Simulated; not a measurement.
input.yaml:

```yaml
crystal:
  lattice:
    - [-1.9962505894, 1.9962505894, 4.948129944]
    - [1.9962505894, -1.9962505894, 4.948129944]
    - [1.9962505894, 1.9962505894, -4.948129944]
  atoms:
    - { symbol: Gd, position: [0.0, 0.0, 0.0], spin: 7.77 }
    - { symbol: Cu, position: [0.75, 0.25, 0.5] }
    - { symbol: Cu, position: [0.25, 0.7625234778, 0.5125234778] }
    - { symbol: Si, position: [0.3806748411, 0.3806748411, 0.0] }
    - { symbol: Si, position: [0.6193251589, 0.6193251589, 0.0] }
basis:
  ecutwfc: 500
  ecutrho_ratio: 4
kpoints:
  mp_grid: { grid: [10, 10, 10] }
hamiltonian:
  xc: r2scan
scf:
  occupations: { method: gaussian, width: 0.05 }
output:
  forces: true
  stress: true
  eigenvalues: true
  populations: true
  write_density: true
  write_potential: true
  elf: true
  volumetric_format: npy
magnetization:
  spin_polarized: true
checkpoint:
  read: start.run
```

Launched as:
```sh
dft run input.yaml --threads 4 --pin off --max-ram 8192MiB --backend cpu --events-out ev --progress --plain --runs-dir out
```

The folder start.run holds the converged state of an earlier run on the same cell; the run starts from that state's density and uses only the symmetry operations that the state has.

The Crystallography Open Database holds a cell of this formula and space group, from which this one stands far in volume, proportions or bonds. The database's entry of this formula in the relaxed cell's space group, I4/mmm, has axes of 3.922 × 3.922 × 9.993 Å and 15.37 Å³/atom (1988), the relaxed one 3.993 × 3.993 × 9.896 Å and 15.77.

What the program printed, in part:

```
Gd: projections on atomic orbitals take those of the free atom [Kr 4d10] 4f7 5s2 5p6 5d1 6s2, of charge +0.00 (hamiltonian.pseudopotentials.projection_atoms); the dataset's partial waves leave at most 2.5e-4 of an orbital's norm unspanned inside its sphere
Pseudopotentials: kind: paw
Pseudopotential: Gd, paw, valence charge 18, recommended cutoff 500 eV (meta_gga), Gd.paw
Pseudopotential: Cu, paw, valence charge 19, recommended cutoff 500 eV (meta_gga), Cu.paw
Pseudopotential: Si, paw, valence charge 4, recommended cutoff 500 eV (meta_gga), Si.paw
Crystal: 5 atoms, lattice volume = 78.874 Å³
Basis set: ecut = 500 eV, 2043 PW (Γ), FFT grids on a1+a3, a2+a3, a3, exchange–correlation on 120×120×180 points (64 copies of the dense FFT grid, shifted against one another)
Bands: 44, of which v1, the nominal top of the filled ones, is band 32 counted from 1 (31 counted from 0)
Symmetry: 2 space group operations
Space group: Cm (ITA 8), of the structure as read, at distance tolerance 4.3e-5 Å
Magnetic group: BNS 8.32 (UNI 39), of the structure as read, at distance tolerance 4.3e-5 Å
k-points: 282 of 1000 (time reversal used)
Initial density: read from a saved state, or passed on in memory by an earlier SCF of this step, an earlier step, the calling program or the single point that the run made first, carried with its atoms to this geometry
Starting moments: Σ|m| = 7.77 μB on 1 of 5 sites; this step starts from the density that it was given
Initial wavefunctions: pseudopotential atomic-orbital guess
Functional: x = r2scan, c = r2scan; τ floored in thin density (d = 2e-4 eV/Å³)
iter 1 solved again at ethr=1.88e-5 eV; its pass at ethr=3.10e-3 eV (dr2=1.20e-2 eV) is discarded
```

```
SCF iter   1: F=—  HF=-23889.786171 eV  |F-HF|=—  |Δ(HF+E_count)|=         —  Δρ=3.57e-3 (↑3.57e-3 ↓3.44e-3)  dr2=1.24e-2  dr2_τ=4.17e-2  dr2_m=4.60e-6  M=7.063 μB ∫|m|=7.315 μB  β_m=1.20  ethr=1.88e-5  ⟨swp⟩=2.3  Hψ=143213  notcnv=0
SCF iter   2: F=—  HF=-23889.911476 eV  |F-HF|=—  |Δ(HF+E_count)|=   1.25e-1  Δρ=2.33e-3 (↑2.30e-3 ↓2.33e-3)  dr2=7.92e-3  dr2_τ=7.37e-5  dr2_m=2.97e-7  M=7.063 μB ∫|m|=7.315 μB  β_m=1.20  ethr=1.88e-5  ⟨swp⟩=2.1  Hψ=49705  notcnv=0  κ⁻¹=1.0e0(r=1)
SCF iter   3: F=—  HF=-23889.910088 eV  |F-HF|=—  |Δ(HF+E_count)|=   1.39e-3  Δρ=1.68e-3 (↑1.68e-3 ↓1.67e-3)  dr2=4.33e-3  dr2_τ=1.04e-5  dr2_m=2.17e-8  M=7.063 μB ∫|m|=7.315 μB  β_m=1.20  ethr=1.24e-5  ⟨swp⟩=1.0  Hψ=24824  notcnv=0  κ⁻¹=1.2e-2(r=2)
SCF iter   4: F=—  HF=-23889.909164 eV  |F-HF|=—  |Δ(HF+E_count)|=   9.24e-4  Δρ=2.88e-4 (↑2.88e-4 ↓2.68e-4)  dr2=1.20e-4  dr2_τ=1.15e-6  dr2_m=1.86e-7  M=7.062 μB ∫|m|=7.314 μB  β_m=1.20  ethr=6.77e-6  ⟨swp⟩=2.0  Hψ=48316  notcnv=0  κ⁻¹=9.2e-4(r=3)
SCF iter   5: F=—  HF=-23889.909202 eV  |F-HF|=—  |Δ(HF+E_count)|=   3.78e-5  Δρ=2.08e-4 (↑2.08e-4 ↓2.07e-4)  dr2=5.68e-5  dr2_τ=4.46e-7  dr2_m=5.79e-9  M=7.062 μB ∫|m|=7.314 μB  β_m=1.20  ethr=1.87e-7  ⟨swp⟩=1.0  Hψ=24828  notcnv=0  κ⁻¹=9.9e-5(r=4)
SCF iter   6: F=—  HF=-23889.909243 eV  |F-HF|=—  |Δ(HF+E_count)|=   4.19e-5  Δρ=6.02e-5 (↑5.91e-5 ↓6.02e-5)  dr2=9.58e-6  dr2_τ=4.01e-8  dr2_m=1.06e-8  M=7.063 μB ∫|m|=7.315 μB  β_m=1.20  ethr=8.88e-8  ⟨swp⟩=2.2  Hψ=36622  notcnv=0  κ⁻¹=2.6e-5(r=5)
SCF iter   7: F=—  HF=-23889.909245 eV  |F-HF|=—  |Δ(HF+E_count)|=   1.56e-6  Δρ=3.73e-5 (↑3.67e-5 ↓3.73e-5)  dr2=2.26e-6  dr2_τ=9.54e-9  dr2_m=2.30e-9  M=7.063 μB ∫|m|=7.315 μB  β_m=1.20  ethr=1.50e-8  ⟨swp⟩=2.0  Hψ=42359  notcnv=0  κ⁻¹=4.2e-6(r=6)
SCF iter   8: F=—  HF=-23889.909248 eV  |F-HF|=—  |Δ(HF+E_count)|=   3.37e-6  Δρ=1.87e-5 (↑1.87e-5 ↓1.77e-5)  dr2=8.23e-7  dr2_τ=2.94e-9  dr2_m=7.97e-9  M=7.063 μB ∫|m|=7.314 μB  β_m=1.20  ethr=3.54e-9  ⟨swp⟩=2.0  Hψ=42747  notcnv=0  κ⁻¹=2.0e-6(r=7)
SCF iter   9: F=—  HF=-23889.909249 eV  |F-HF|=—  |Δ(HF+E_count)|=   2.41e-7  Δρ=8.55e-6 (↑8.55e-6 ↓7.65e-6)  dr2=1.65e-7  dr2_τ=8.41e-10  dr2_m=1.16e-9  M=7.063 μB ∫|m|=7.314 μB  β_m=1.20  ethr=1.29e-9  ⟨swp⟩=2.0  Hψ=42795  notcnv=0  κ⁻¹=8.8e-7(r=8)
SCF iter  10: F=-23889.909249 eV  HF=-23889.909249 eV  |F-HF|=1.30e-7  |Δ(HF+E_count)|=   5.88e-9  Δρ=5.87e-6 (↑5.58e-6 ↓5.87e-6)  dr2=3.31e-8  dr2_τ=3.50e-10  dr2_m=2.96e-10  M=7.063 μB ∫|m|=7.314 μB  ethr=1.56e-10  ⟨swp⟩=8.3  Hψ=143013  notcnv=0
```

```
SCF 1 converged in 10 iterations: F = -23889.909249 eV  dr2 = 3.31e-8
SCF converged after 10 iterations
Magnetization: 7.0625 μB (35.5313 up, 28.4687 down)
Absolute magnetization: 7.3195 μB (∫|ρ↑−ρ↓|, with the PAW one-centre terms)
Per-site moments (μB) at R_I (Å): [(7.06130, 1.26231), (-0.01424, 0.98114), (-0.01377, 0.96389), (-0.02778, 0.96389), (-0.02848, 0.97422)]
Free energy (F): -23889.909249 eV
E sigma→0 (E₀):  -23889.908592 eV
Entropy (-TS):   -0.001313 eV (-0.263 meV/atom)
Fermi energy:    14.060333 eV
--- Forces (eV/Å), atoms counted from 1 ---
  atom   1  Gd     0.03926740     0.00000000    -0.00239315
  atom   2  Cu     0.02125586     0.00000000    -0.00020895
  atom   3  Cu    -0.30199493     0.00000000    -0.01888113
  atom   4  Si     0.25160594     0.00000000     0.02615124
  atom   5  Si    -0.00937553     0.00000000    -0.00465089
--- Stress (GPa, compression-positive) ---
        0.084819       0.000000       0.463604
        0.000000      -0.011915       0.000000
        0.463608       0.000000       0.099719
  P = ⅓ Tr σ = 0.0575 GPa (0.575 kbar)
--- Löwdin populations: 5 sites ---
  site symbol       q [e]    m [muB]
     0     Gd     17.8631     7.2084
     1     Cu     18.3181    -0.0120
     2     Cu     18.3181    -0.0120
     3     Si      4.5394    -0.0598
     4     Si      4.5396    -0.0598
```

In short (r²SCAN): pressure 0.1 GPa, gap on the mesh zero (metallic), site spin moments Gd 7.06 μB, largest force component 0.302 eV/Å.

Run time: 2.4 min on 4 threads of Arm Neoverse V2, with other jobs on the host, peak memory 1.9 GiB.

Without a U the 4f levels of Gd lie too near the Fermi level, so their share of the states there, and what hangs on it, is overstated. These numbers lack spin–orbit coupling. The run wasn't fully tested for a lower electronic state. Site moments are of spin, integrated over atomic spheres. No antiparallel order was tried.
